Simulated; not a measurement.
Trial structure of Al2Ni3, not yet relaxed:

Space group R-3m:H (No. 166). a = 4.984 Å, b = 4.984 Å, c = 8.844 Å, α = 90.00°, β = 90.00°, γ = 120.00°
```json
{"atom": "Al", "site": "3a", "symmetry": "-3m", "x": "0.0000", "y": "0.0000", "z": "0.0000"}
{"atom": "Al", "site": "3b", "symmetry": "-3m", "x": "0.3333", "y": "0.6667", "z": "0.1667"}
{"atom": "Ni", "site": "9d", "symmetry": ".2/m", "x": "0.1667", "y": "0.3333", "z": "0.8333"}
```

Computed with DFT PBE, scalar-relativistic, plane waves, PAW. Cutoff 420 eV; k points 6×6×6 on the computed 5-atom cell (Γ-centred); Gaussian smearing, width 0.10 eV; collinear spin from starting moments 0.0 0.0 2.0 2.0 2.0 μB.

Formation energies are uncorrected and refer to the elements' standard structures at the same level.

Q: How far from equilibrium is it?

A: The pressure is 28.0 GPa (the mean over three directions, positive in compression), the largest force is 0.00 eV/Å (symmetry fixes the atoms), and the energy is +0.37 eV/atom against the elements. The shortest distance is 2.06 Å.

Q: How much does it gain on relaxing, and where does it end?

A: Relaxing gains about 0.44 eV/atom (the start's value is from the coarse mesh, so the gain is rough) in 15 ionic steps and ends at −0.08 eV/atom on the finer mesh. The symmetry stays R-3m (No. 166). The volume per atom grows by 25.5 %, from 12.7 to 15.9 Å³. The shortest distance goes from 2.06 Å (Al–Ni) to 2.39 Å (Al–Ni). The ratio c/a of the conventional cell changes by a factor of 1.35. Conventional cell: a = 4.868 Å, c = 11.634 Å. Around Al on its first site lie 6 Ni at 2.39 Å; Al on its second site has 6 Ni at 2.43 Å; Ni has 4 Al at 2.39–2.43 Å and 4 Ni at 2.43 Å.

The last run used a 12×12×12 mesh for its 5-atom cell and Gaussian smearing of 0.10 eV. Trial moments died out on the coarse mesh, so the last step has no spin; another magnetic start might hold. The relaxation can't lower the symmetry of the start. A later test with randomly moved atoms led to a structure 309 meV/atom lower, so this end is a saddle point or a shallow minimum.

Wall time of the runs with 5 atoms in the input, where recorded: PBE single point, 3.9 s; PBE cell relaxation (2 runs), 28 to 39 s each. They ran on 4 threads of Intel Xeon Platinum 8375C (Ice Lake). Launch command: `dft run input.yaml --threads 4 --pin off --max-ram 8192MiB --backend cpu --events-out ev --progress --plain --runs-dir out`. Each time covers all that its run computed. The hosts were shared with other jobs. The program was a development build.
